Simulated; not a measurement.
An input:

```yaml
crystal:
  lattice:
    - [-3.1348858231, 3.1348858231, 3.1348858231]
    - [3.1348858231, -3.1348858231, 3.1348858231]
    - [3.1348858231, 3.1348858231, -3.1348858231]
  atoms:
    - { symbol: Cs, position: [0.0, 0.0, 0.0] }
hamiltonian:
  xc: r2scan50
  pseudopotentials:
    kind: paw
    paw:
      Cs: "pseudopotentials/Cs.paw"
basis:
  ecutwfc: 500
  fft_grid_basis: typed
kpoints:
  mp_grid: { grid: [4, 4, 4], shift: [0, 0, 0] }
magnetization:
  spin_polarized: false
scf:
  occupations: { method: fermi_dirac, width: 0.1 }
```

Output

```
Engine: dft, x86_64-unknown-linux-gnu
Pseudopotentials: kind: paw
Pseudopotential: Cs, paw, valence charge 9, recommended cutoff 500 eV (meta_gga) 
Functional definition: r2SCAN50
  parameter a = 0.5
  parameter k0 = 0.174
  parameter k1 = 0.065
  parameter a1 = 4.9479
  exchange = (1 - a)*r2scan_x(k0 = k0, k1 = k1, a1 = a1) + a*exact_x
  correlation = r2scan_c
Crystal: 1 atoms, lattice volume = 123.232 Å³
Basis set: ecut = 500 eV, 3103 PW (Γ), exchange–correlation on 160×160×160 points (64 copies of the dense FFT grid, shifted against one another)
Bands: 9, of which v1, the nominal top of the filled ones, is band 5 counted from 1 (4 counted from 0)
Symmetry: 48 space group operations
Space group: Im-3m (ITA 229), of the structure as read, at distance tolerance 5.0e-5 Å
k-points: 8 of 64
Non-local potential: Cs, projectors of the file, l = 0: 3, l = 1: 2, l = 2: 2, l = 3: 2
PAW form: soft (Blöchl's): semilocal exchange-correlation on the pseudo side does not see the compensation charge
PAW frozen core: Cs, regenerated for the run's functional, and the local potential with it (the file was generated under x = pbe(κ = 0.804, μ = 0.2195149727645171), c = pbe(β = 0.06672455060314922))
PAW one-centre angular grid: Cs, 302 points (default); XC on 160 Gauss nodes
Initial density: superposition of atomic densities (neutral atoms: chi_scale 0, normalization atom), corrected by the library's trained network
Initial wavefunctions: pseudopotential atomic-orbital guess
Functional: x = r2scan, c = r2scan; τ floored in thin density (d = 2e-4 eV/Å³), warm-up for x = 0.5 r2scan + 0.5 exact, c = r2scan; τ floored in thin density (d = 2e-4 eV/Å³)
SCF iter   1: F=—  HF=-5685.917548 eV  |F-HF|=—  |Δ(HF+E_count)|=         —  Δρ=2.15e-3  dr2=5.87e-3  dr2_τ=1.84e-4  ethr=1.77e-3  ⟨swp⟩=14.2  Hψ=537  notcnv=1
SCF iter   2: F=—  HF=-5685.918044 eV  |F-HF|=—  |Δ(HF+E_count)|=   4.96e-4  Δρ=9.18e-4  dr2=6.72e-4  dr2_τ=6.45e-5  ethr=6.52e-5  ⟨swp⟩=5.1  Hψ=227  notcnv=0  defer=5
iter 3 solved again at ethr=5.60e-7 eV; its pass at ethr=7.46e-6 eV (dr2=5.04e-5 eV) is discarded
SCF iter   3: F=—  HF=-5685.918822 eV  |F-HF|=—  |Δ(HF+E_count)|=   7.78e-4  Δρ=2.41e-4  dr2=5.17e-5  dr2_τ=7.25e-6  ethr=5.60e-7  ⟨swp⟩=3.5  Hψ=313  notcnv=0
SCF iter   4: F=—  HF=-5685.918931 eV  |F-HF|=—  |Δ(HF+E_count)|=   1.09e-4  Δρ=2.17e-5  dr2=3.85e-7  dr2_τ=6.59e-8  ethr=5.60e-7  ⟨swp⟩=4.1  Hψ=168  notcnv=0
SCF iter   5: F=—  HF=-5685.918932 eV  |F-HF|=—  |Δ(HF+E_count)|=   1.17e-6  Δρ=3.77e-6  dr2=1.30e-8  dr2_τ=1.88e-9  ethr=4.28e-9  ⟨swp⟩=4.9  Hψ=181  notcnv=0
SCF iter   6: F=-5685.918932 eV  HF=-5685.918932 eV  |F-HF|=2.50e-9  |Δ(HF+E_count)|=   5.09e-8  Δρ=4.69e-7  dr2=3.44e-10  dr2_τ=4.51e-12  ethr=1.44e-10  ⟨swp⟩=4.8  Hψ=194  notcnv=0
SCF 1 converged in 6 iterations: F = -5685.918932 eV  dr2 = 3.44e-10
Initial density: handed on by an earlier stage of this run
Initial wavefunctions: those handed on with the density
Functional: x = 0.5 r2scan + 0.5 exact, c = r2scan; τ floored in thin density (d = 2e-4 eV/Å³)
Frozen-core exchange: fock
iter 1 solved again at ethr=5.32e-6 eV; its pass at ethr=1.00e-1 eV (dr2=4.79e-4 eV) is discarded
SCF iter   1: F=—  HF=-5686.394620 eV  |F-HF|=—  |Δ(HF+E_count)|=         —  Δρ=8.70e-4  dr2=1.07e-3  dr2_τ=7.09e-5  ethr=5.32e-6  ⟨swp⟩=8.5  Hψ=494  notcnv=0
SCF iter   2: F=—  HF=-5686.394654 eV  |F-HF|=—  |Δ(HF+E_count)|=   3.47e-5  Δρ=4.41e-4  dr2=7.87e-4  dr2_τ=7.47e-5  ethr=3.90e-6  ⟨swp⟩=2.6  Hψ=114  notcnv=0
SCF iter   3: F=—  HF=-5686.394711 eV  |F-HF|=—  |Δ(HF+E_count)|=   5.63e-5  Δρ=3.90e-5  dr2=7.14e-4  dr2_τ=5.21e-7  ethr=7.64e-7  ⟨swp⟩=3.1  Hψ=146  notcnv=0
SCF iter   4: F=—  HF=-5686.401135 eV  |F-HF|=—  |Δ(HF+E_count)|=   6.42e-3  Δρ=5.09e-5  dr2=1.91e-5  dr2_τ=2.18e-8  ethr=5.83e-9  ⟨swp⟩=7.2  Hψ=386  notcnv=0  defer=4
SCF iter   5: F=—  HF=-5686.401135 eV  |F-HF|=—  |Δ(HF+E_count)|=   3.22e-7  Δρ=6.70e-6  dr2=1.47e-5  dr2_τ=1.09e-8  ethr=5.83e-9  ⟨swp⟩=4.0  Hψ=189  notcnv=0  defer=2
SCF iter   6: F=-5686.401270 eV  HF=-5686.401270 eV  |F-HF|=1.97e-7  |Δ(HF+E_count)|=   1.36e-4  Δρ=1.61e-5  dr2=5.35e-7  dr2_τ=9.73e-9  ethr=8.19e-10  ⟨swp⟩=7.2  Hψ=353  notcnv=0  defer=4
SCF 2 stopped early in 6 iterations: F = -5686.401270 eV  dr2 = 5.35e-7
hybrid outer 1: dexx = +7.588e-3 eV, tail = 3.72e-5 eV
Frozen-core exchange: fock
SCF iter   1: F=—  HF=-5686.401573 eV  |F-HF|=—  |Δ(HF+E_count)|=         —  Δρ=4.90e-5  dr2=3.58e-6  dr2_τ=2.39e-7  ethr=2.07e-6  ⟨swp⟩=5.2  Hψ=179  notcnv=0
SCF iter   2: F=—  HF=-5686.401573 eV  |F-HF|=—  |Δ(HF+E_count)|=   3.24e-7  Δρ=1.59e-5  dr2=2.55e-6  dr2_τ=2.43e-8  ethr=1.17e-8  ⟨swp⟩=3.1  Hψ=136  notcnv=0
SCF iter   3: F=—  HF=-5686.401573 eV  |F-HF|=—  |Δ(HF+E_count)|=   1.28e-8  Δρ=4.41e-6  dr2=2.41e-6  dr2_τ=4.14e-9  ethr=1.20e-9  ⟨swp⟩=4.1  Hψ=198  notcnv=0
SCF iter   4: F=—  HF=-5686.401593 eV  |F-HF|=—  |Δ(HF+E_count)|=   2.03e-5  Δρ=1.14e-5  dr2=3.38e-7  dr2_τ=1.31e-8  ethr=3.50e-10  ⟨swp⟩=4.9  Hψ=260  notcnv=0  defer=4
SCF iter   5: F=-5686.401593 eV  HF=-5686.401593 eV  |F-HF|=5.03e-8  |Δ(HF+E_count)|=   1.25e-7  Δρ=1.60e-6  dr2=5.26e-8  dr2_τ=1.06e-10  ethr=3.50e-10  ⟨swp⟩=3.8  Hψ=168  notcnv=0  defer=3
SCF 3 converged in 5 iterations: F = -5686.401593 eV  dr2 = 5.26e-8
hybrid outer 2: dexx = +2.072e-6 eV, tail = 1.77e-7 eV, Δε = 3.27e-3 eV (about 2.25e-4 eV left of the loop's levels)
hybrid SCF converged: 2 outer / 11 inner (+6 warm-up), last move |dexx| = 2.07e-6 eV, tail = 1.77e-7 eV
Stability not checked: this state was not tested for a lower state beside it, because the functional holds exact exchange (a hybrid, or Hartree-Fock), whose exchange loop this test does not read (fock_operator; see scf.lower_state_search)
Free energy (F): -5686.401594 eV
Frozen-core exchange: fock
Harris-Foulkes:  -5686.401594 eV  (|F-HF|=5.03e-8)
Internal energy: -5686.349730 eV  (E = F + TS)
E sigma→0 (E₀):  -5686.375662 eV
Entropy (-TS):   -0.051863 eV (-51.863 meV/atom)
Fermi energy:    2.030546 eV
--- Per-component energies (eV) ---
  E_band       = -124.574847
  E_kinetic    = 140.413175
  E_local      = -405.439840  (includes V_loc(G=0)·N_el)
  E_nonlocal   = 30.007328
  E_hartree    = 142.248062
  E_xc         = -88.813897
  E_vxc        = -71.366024  (∫ρ·V_xc dr)
  E_exx        = -38.152522  (= α·E_x^exact, valence–valence)
  E_paw        = -5127.891386  (= ΣΔE_a)
  E_vpaw       = -28.349796  (= ΣTr[D̂ρ^β])
  E_aug_tail   = -0.000000  (compensation charges beyond the density's cutoff)
  E_vtau       = 1.969229  (kinetic-family band-sum trace: ∫τ·v_τ [+ j·A + Jᵃ·Aᵃ] dr)
  E_ewald      = -338.504943
  E_core_change = -0.215707  (= ΣΔE_core)
  E_smearing   = -0.051863  (= −TS)
  E_closure    = 0.000000  (closes the sum)
  Σ components = -5686.401594   (vs F -5686.401594, Δ=0.00e0)
--- Band table (eV; the first three rows and the last of 8) ---
  k-point 0: bands = ["-27.2195", "-11.7990", "-11.7990", "-11.7990", "-1.0357", "5.9905", "5.9905"]
  k-point 1: bands = ["-27.2165", "-11.8627", "-11.8184", "-11.7987", "-0.0134", "4.9420", "5.3761"]
  k-point 2: bands = ["-27.2137", "-11.9221", "-11.8379", "-11.7981", "2.7356", "3.3078", "4.9850"]
  k-point 7: bands = ["-27.2090", "-11.8826", "-11.8826", "-11.8826", "3.7479", "3.7479", "5.9536"]
  guard bands above this table: 2 of the run's 9 bands. The solve was not asked for them (output.publish_guard_bands: true or output.eigenvalues: true publishes all)
```

Timing: the run behind this needed 7.3 s of wall time on 4 threads (processor not recorded). The program was a development build.
